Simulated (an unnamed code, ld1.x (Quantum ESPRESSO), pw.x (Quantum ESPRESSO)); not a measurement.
## Equation-of-state test of one TM potential (Nb)

- Element: niobium
- Generator: ld1.x (Quantum ESPRESSO) 7.5
- Type: norm-conserving Troullier–Martins (Kleinman–Bylander form)
- Functional: LDA (PW92)
- Relativity: scalar-relativistic
- Frozen core: [Kr]
- Valence charge: 5
- Reference configuration: 4d3 5s0 5p0 (charge +2)
- Partial waves: 5p (bound, empty): rc 2.65 bohr; 4d (bound): rc 2.20 bohr; 5s (bound, empty): rc 2.15 bohr
- Local potential: the s channel
- Core correction: a·sin(br)/r model core inside 2.00 bohr

Atomic tests: cutoffs needed: 35 Ry and 40 Ry (the cutoffs (Ry, on a coarse ladder) from which the occupation-weighted sum of valence levels, in a spherical-Bessel basis at the reference potential, stays within 10 and 1 mRy of its value at 400 Ry); ghost test: no extra level below or beside the all-electron valence levels (p, d, s, f tested) (spherical-Bessel basis up to 400 Ry, 20 bohr box); largest excitation error: -806 meV (all-electron minus pseudo) for 4d1 5s0 5p0, out of 7 test configurations.

Crystal test: sc Nb in pw.x 7.5, no spin, 12³ k-points, Fermi–Dirac smearing 0.01 Ry, cutoffs 50/200 Ry. The reference is all-electron LAPW (unnamed code) with the same functional, mesh and smearing; V0 and B0 come from Birch–Murnaghan fits to the pressures at five volumes. Errors are pseudo minus all-electron; Δ is the rms difference of the E(V) curves that follow from these fits, minima aligned, over ±6 % about the mean V0. Mesh and smearing are coarse, so the numbers serve the comparison and aren't converged zero-temperature values; the lattice is a test structure that the element need not adopt.

All-electron: a0 = 2.666 Å (V0 = 18.95 Å³/atom), B0 = 150.3 GPa.

Question: How far does the potential miss the all-electron equation of state?

Answer: mean pressure error (GPa): +6.61. The pressure does not cross zero within the volumes sampled, so no fit is given. The largest radius (2.65 bohr) exceeds half the bond length (2.51 bohr), so the spheres overlap, which is one possible source of error among others. This is a poor potential for the solid.

| V (Å³/atom) | P all-electron (GPa) | P pseudo (GPa) |
| --- | --- | --- |
| 17.827 | 10.33 | 18.04 |
| 18.296 | 5.63 | 12.75 |
| 18.765 | 1.48 | 8.05 |
| 19.234 | -2.19 | 3.87 |
| 19.703 | -5.44 | 0.14 |

Question: At the middle volume, how do free energy and pressure move when the wave cutoff is lowered (ecutrho kept at four times it)?

Answer:

```
cutoff (Ry)  shift of F (meV/atom)  shift of P (GPa)
         22                +1436.0            -45.96
         30                 +118.6             -6.53
         40                   +9.7             +0.04
```

The run at the middle volume (84 k-points, 10 iterations) took about 7.6 s on one core of a shared host (Neoverse-V1, 32 threads, 247 GiB, load 26).
